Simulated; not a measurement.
All numbers below come from DFT PBE, scalar-relativistic, plane waves, PAW. Settings: cutoff 420 eV, Γ-centred meshes spaced at most about 0.3 Å⁻¹, and about 0.25 Å⁻¹ or finer for metals (2π included), Gaussian smearing. No spin polarisation.

All energies are static (0 K, no zero-point motion).

Compare these two cells of Ta₂W₃, each relaxed at this level.

A.

Space group R-3m:H (No. 166). a = 3.050 Å, b = 3.050 Å, c = 32.372 Å, α = 90.00°, β = 90.00°, γ = 120.00°
```json
{"atom": "Ta", "site": "6c", "symmetry": "3m", "x": "0.3333", "y": "0.6667", "z": "0.0669"}
{"atom": "W", "site": "6c", "symmetry": "3m", "x": "0.0000", "y": "0.0000", "z": "0.1985"}
{"atom": "W", "site": "3a", "symmetry": "-3m", "x": "0.0000", "y": "0.0000", "z": "0.0000"}
```

B.

Space group Fmmm (No. 69). a = 3.219 Å, b = 4.602 Å, c = 22.722 Å, α = 90.00°, β = 90.00°, γ = 90.00°
```tsv
atom	site	symmetry	x	y	z
Ta	8i	mm2	0.5000	0.0000	0.1007
W	8i	mm2	0.0000	0.0000	0.2018
W	4a	mmm	0.0000	0.0000	0.0000
```

Question: Which is lower in energy, and by how much?

Answer: B is lower, by 0.40 eV/atom. A has Ta and W ordered on fcc sites, space group R-3m (No. 166), 17.4 Å³/atom and no gap on its mesh; B has Ta and W ordered on bcc sites, space group Fmmm (No. 69), 16.8 Å³/atom and no gap. Counting all near atoms (those within 1.25 times the shortest distance at each site; a plus sign parts nearer from farther groups), A has Ta 12, W 12 and B has Ta 8+6, W 8+6. The denser one is the lower, and pressure would at first widen the difference. Both come from invented guesses. Shaken at random and relaxed again, B came back. The lowest form computed isn't among them: it has Ta and W ordered on bcc sites, space group I4/mmm (No. 139), 16.8 Å³/atom and lies 47 meV/atom below the best shown.

These runs have no spin–orbit coupling, which can matter for Ta and W. Cells without such a test can be saddle points. Some candidate types were left out of the draw beforehand, so a known form may be missing.
